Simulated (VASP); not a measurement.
# CdTe (R3m) in VASP: settings compared

Aim: see how the results for CdTe move with the level of theory and the settings. Levels: r2SCAN, HSE06. Tasks: single point.

All numbers are computed with VASP 6.6.1; they aren't measurements. Logs are shortened: lines on timing, memory, paths and dates and some standing lists are left out, and cuts for length are marked.

## 1. The cell of the first run

It takes space group R3m (No. 160, trigonal). The conventional cell has a = 4.478 Å, b = 4.478 Å, c = 11.682 Å, α = 90.00°, β = 90.00°, γ = 120.00°. Around Cd (site symmetry 3m) lie 4 Te at 2.80 to 2.82 Å. Te (site symmetry 3m) is surrounded by 4 Cd at 2.80 to 2.82 Å.

The cell was built by a generator and needn't be a form met in nature.

## 2. Single point, r2SCAN (epitaxial_111 strain -3.5%)

POSCAR

```
CdTe
1.0
    0.1371605029      3.3036291730      3.3036291730
    3.3036291730      0.1371605029      3.3036291730
    3.3036291730      3.3036291730      0.1371605029
Cd Te
1 1
Direct
    0.0043199939      0.0043199939      0.0043199939
    0.2456800061      0.2456800061      0.2456800061
```

INCAR.step1

```
SYSTEM = CdTe
ALGO = Normal
EDIFF = 1E-4
ENCUT = 520
GGA = PE
ISMEAR = 0
LASPH = .TRUE.
LCHARG = .FALSE.
LREAL = .FALSE.
LWAVE = .TRUE.
NBANDS = 16
NELM = 100
PREC = Accurate
SIGMA = 0.01
```

INCAR.step2

```
SYSTEM = CdTe
ALGO = Normal
EDIFF = 1E-6
ENCUT = 520
ISIF = 2
ISMEAR = 0
ISTART = 1
LASPH = .TRUE.
LCHARG = .FALSE.
LMIXTAU = .TRUE.
LREAL = .FALSE.
LWAVE = .FALSE.
METAGGA = R2SCAN
NBANDS = 16
NELM = 100
PREC = Accurate
SIGMA = 0.01
```

KPOINTS

```
k-points
0
G
  6 6 6
  0 0 0
```

Potentials or basis: VASP PAW PBE potentials, release 64 (Cd, Te).

Launch:

```console
cat potpaw_PBE.64/Cd/POTCAR potpaw_PBE.64/Te/POTCAR > POTCAR
cp INCAR.step1 INCAR
mpirun -np 1 vasp_std > vasp.out
cp INCAR.step2 INCAR
mpirun -np 1 vasp_std > vasp.out
```

OUTCAR:

```text
SYSTEM = CdTe
   EDIFF = 1E-6
   ENCUT = 520
   ISIF = 2
   ISMEAR = 0
   ISTART = 1
   LASPH = .TRUE.
   LREAL = .FALSE.
   METAGGA = R2SCAN
   NELM = 100
   PREC = Accurate

 ion  position               nearest neighbor table
   1  0.004  0.004  0.004-   2 2.80   2 2.80   2 2.80   2 2.82
   2  0.246  0.246  0.246-   1 2.80   1 2.80   1 2.80   1 2.82

  LATTYP: Found a trigonal (rhomboedric) cell.
 ALAT       =     4.6740501098
 COS(alpha) =     0.5410518088

  Lattice vectors:

 A1 = (   0.1371605029,   3.3036291730,   3.3036291730)
 A2 = (   3.3036291730,   0.1371605029,   3.3036291730)
 A3 = (   3.3036291730,   3.3036291730,   0.1371605029)

Analysis of symmetry for initial positions (statically):
=====================================================================
 Subroutine PRICEL returns:
 Original cell was already a primitive cell.

 Routine SETGRP: Setting up the symmetry group for a
 trigonal (rhombohedral) supercell.

 Subroutine GETGRP returns: Found  6 space group operations
 (whereof  6 operations were pure point group operations)
 out of a pool of 12 trial point group operations.

The static configuration has the point symmetry C_3v.

Analysis of symmetry for dynamics (positions and initial velocities):
=====================================================================
 Subroutine PRICEL returns:
 Original cell was already a primitive cell.

 Routine SETGRP: Setting up the symmetry group for a
 trigonal (rhombohedral) supercell.

 Subroutine GETGRP returns: Found  6 space group operations
 (whereof  6 operations were pure point group operations)
 out of a pool of 12 trial point group operations.

The dynamic configuration has the point symmetry C_3v.

 Subroutine INISYM returns: Found  6 space group operations
 (whereof  6 operations are pure point group operations),
 and found     1 'primitive' translations

----------------------------------------------------------------------------------------

                                     Primitive cell

  volume of cell :      67.6231

  direct lattice vectors                    reciprocal lattice vectors
     0.137160503  3.303629173  3.303629173    -0.161115899  0.154693321  0.154693321
     3.303629173  0.137160503  3.303629173     0.154693321 -0.161115899  0.154693321
     3.303629173  3.303629173  0.137160503     0.154693321  0.154693321 -0.161115899

  length of vectors
     4.674050110  4.674050110  4.674050110     0.271695381  0.271695381  0.271695381

  position of ions in fractional coordinates (direct lattice)
[... 81 lines left out ...]
   EDIFFG = 0.1E-04   stopping-criterion for IOM
   NSW    =      0    number of steps for IOM
   IBRION =     -1    ionic relax: 0-MD 1-quasi-New 2-CG
   NFREE  =      0    steps in history (QN), initial steepest desc. (CG)
   ISIF   =      2    stress and relaxation
   ISYM   =      2    0-nonsym 1-usesym 2-fastsym
   POTIM  = 0.5000    time-step for ionic-motion
   TEBEG  =    0.0;   TEEND  =   0.0 temperature during run
   PSTRESS=    0.0 pullay stress
   NELECT =      18.0000    total number of electrons
   NUPDOWN=      -1.0000    fix difference up-down
   EMIN   =  10.00;   EMAX   =-10.00  energy-range for DOS
   EFERMI =   0.00;   METHOD = LEGACY
   ISMEAR =     0;   SIGMA  =   0.01  broadening in eV -4-tet -1-fermi 0-gaus
   EFERMI_NEDOS =   21; number of points for ismear=-14 and -15
   IALGO  =     38    algorithm
   IMIX   =      4    mixing-type and parameters
     AMIX     =   0.40;   BMIX     =  1.00
     AMIX_MAG =   1.60;   BMIX_MAG =  1.00
  volume/ion in A,a.u.               =      33.81       228.17
  Fermi-wavevector in a.u.,A,eV,Ry     =   1.053095  1.990060 15.088971  1.109008
  Thomas-Fermi vector in A             =   2.188203
   LORBIT       =      0    0 simple, 1 ext, 2 COOP (PROOUT), +10 PAW based schemes
   METAGGA = R2SCAN    functional components
   LHFCALC =     F    Hartree Fock is set to
   AEXX    =    0.0000 exact exchange contribution
   IVDW    =     0    specifies the selected vdW correction
   LEPSILON=     F    determine dielectric tensor
   LRPA    =     F    only Hartree local field effects (RPA)
 non-spin polarized calculation
 Gauss-broadening in eV      SIGMA  =   0.01
  energy-cutoff  :      520.00
  volume of cell :       67.62
 maximum number of plane-waves:      1851
   NGX = 17   NGY = 17   NGZ = 17

 number of electron      18.0000000 magnetization

 Free energy of the ion-electron system (eV)
  ---------------------------------------------------
  ext. energy  EPLUGINS =         0.00000000
  ---------------------------------------------------
  free energy    TOTEN  =       -46.60031262 eV

  energy without entropy =      -46.60031262  energy(sigma->0) =      -46.60031262

 E-fermi :   2.3810     XC(G=0):  -9.1364

 val. band max:        2.2928850691   @ k =   0.0000   0.0000   0.0000
 cond. band min:       3.3890432224   @ k =   0.0000   0.0000   0.0000
 fundamental gap:      1.0961581533
 Fermi energy:         2.3810403301

 k-point     1 :       0.0000    0.0000    0.0000
  band No.  band energies     occupation
      1      -9.3927      2.00000
      2      -6.4311      2.00000
      3      -6.4138      2.00000
      4      -6.4138      2.00000
      5      -6.1356      2.00000
      6      -6.1356      2.00000
[... 433 lines left out ...]
      3      -6.2691      2.00000
      4      -6.1867      2.00000
      5      -6.1197      2.00000
      6      -5.5428      2.00000
[... 8 lines left out ...]
     15      13.4735      0.00000
     16      14.3175      0.00000

 [... further k-points ...]

------------------------ aborting loop because EDIFF is reached ----------------------------------------

  FORCE on cell =-STRESS in cart. coord.  units (eV):
  Direction    XX          YY          ZZ          XY          YZ          ZX
  --------------------------------------------------------------------------------------
  -------------------------------------------------------------------------------------
  Total        0.8003937      0.8003937      0.8003937     -0.3682825     -0.3682825     -0.3682825
  in kB       18.9635367     18.9635367     18.9635367     -8.7256284     -8.7256284     -8.7256284
  external PRESSURE =      18.9635367 kB  Pullay stress =       0.0000000 kB

 VOLUME and BASIS-vectors are now :
 -----------------------------------------------------------------------------
  energy-cutoff  :      520.00
  volume of cell :       67.62
      direct lattice vectors                 reciprocal lattice vectors
     0.137160503  3.303629173  3.303629173    -0.161115899  0.154693321  0.154693321
     3.303629173  0.137160503  3.303629173     0.154693321 -0.161115899  0.154693321
     3.303629173  3.303629173  0.137160503     0.154693321  0.154693321 -0.161115899

 POSITION                                       TOTAL-FORCE (eV/Angst)
 -----------------------------------------------------------------------------------
      0.02914      0.02914      0.02914        -0.001851     -0.001851     -0.001851
      1.65697      1.65697      1.65697         0.001851      0.001851      0.001851
 -----------------------------------------------------------------------------------
    total drift:                                0.000204      0.000204      0.000204

  FREE ENERGIE OF THE ION-ELECTRON SYSTEM (eV)
  ---------------------------------------------------
  free  energy   TOTEN  =       -46.6003126216 eV

  energy  without entropy=      -46.6003126216  energy(sigma->0) =      -46.60031262
```

It took 97 s on 1 thread of AMD EPYC 9R45 (Zen 5), shared host; peak memory 0.2 GiB.

What came out:

```yaml
Free_energy: -46.6003 eV
Pressure: 1.9 GPa
Largest_force: 0.003 eV/Å
Band_gap_on_the_k_mesh: 1.10 eV, direct
```

Forces in eV/Å, atoms in the order of the input:
```
Cd  -0.002 -0.002 -0.002
Te   0.002  0.002  0.002
```

Caveat: the PAW data sets were made with another functional, which shifts forces and pressure a little; spin-orbit coupling is left out, which moves the levels of the heavy elements.

## 3. Single point, HSE06 (shear_111 strain -1.2%)

POSCAR

```
CdTe
1.0
   -0.0258023136      3.2541528036      3.2541528036
    3.2541528036     -0.0258023136      3.2541528036
    3.2541528036      3.2541528036     -0.0258023136
Cd Te
1 1
Direct
   -0.0008179969     -0.0008179969     -0.0008179969
    0.2508179969      0.2508179969      0.2508179969
```

INCAR.step1

```
SYSTEM = CdTe
ALGO = Normal
EDIFF = 1E-5
ENCUT = 520
GGA = PE
ISIF = 2
ISMEAR = 0
LASPH = .True.
LCHARG = .False.
LREAL = .False.
LWAVE = .True.
NBANDS = 16
NELM = 100
PREC = Accurate
SIGMA = 0.01
```

INCAR.step2

```
SYSTEM = CdTe
ALGO = Normal
EDIFF = 1E-6
ENCUT = 520
GGA = PE
HFSCREEN = 0.2079
ISIF = 2
ISMEAR = 0
ISTART = 1
LASPH = .True.
LCHARG = .False.
LHFCALC = .True.
LREAL = .False.
LWAVE = .False.
NBANDS = 16
NELM = 100
PREC = Accurate
PRECFOCK = Normal
SIGMA = 0.01
```

KPOINTS

```
k-points
0
Gamma
  4 4 4
  0 0 0
```

Potentials or basis: VASP PAW PBE potentials, release 64 (Cd, Te).

Launch:

```console
cat potpaw_PBE.64/Cd/POTCAR potpaw_PBE.64/Te/POTCAR > POTCAR
cp INCAR.step1 INCAR
mpirun -np 1 vasp_std > vasp.out
cp INCAR.step2 INCAR
mpirun -np 1 vasp_std > vasp.out
```

Wall time 11 min (1 thread of AMD EPYC 9R45 (Zen 5), shared host); peak memory 0.3 GiB.

It converged, with:

```yaml
Free_energy: -5.9908 eV
Pressure: 0.7 GPa
Band_gap_on_the_k_mesh: 1.44 eV, direct
```

Forces on the atoms (eV/Å):
```
Cd   0.002  0.002  0.002
Te  -0.002 -0.002 -0.002
```

Stress tensor (GPa, compression positive):
```
0.72 0.16 0.16
0.16 0.72 0.16
0.16 0.16 0.72
```

Levels at points of the mesh, in eV from the valence-band top:
```tsv
k point	band 5	band 6	band 7	band 8	band 9	band 10	band 11	band 12	band 13	band 14
(0.00, 0.00, 0.00)	-9.32	-9.32	-0.06	-0.06	0.00	1.44	5.41	5.41	5.52	8.42
(0.50, 0.00, 0.00)	-9.31	-8.90	-4.64	-0.84	-0.79	2.58	6.03	6.04	7.92	9.59
(0.50, 0.50, 0.00)	-9.29	-8.71	-4.51	-1.99	-1.92	3.26	3.45	9.78	10.20	10.21
(0.50, 0.50, 0.50)	-9.31	-8.87	-4.60	-0.87	-0.87	2.47	5.96	5.96	7.89	9.66
```

Caveat: the PAW data sets were made with another functional, which shifts forces and pressure a little; spin-orbit coupling is left out, which moves the levels of the heavy elements.
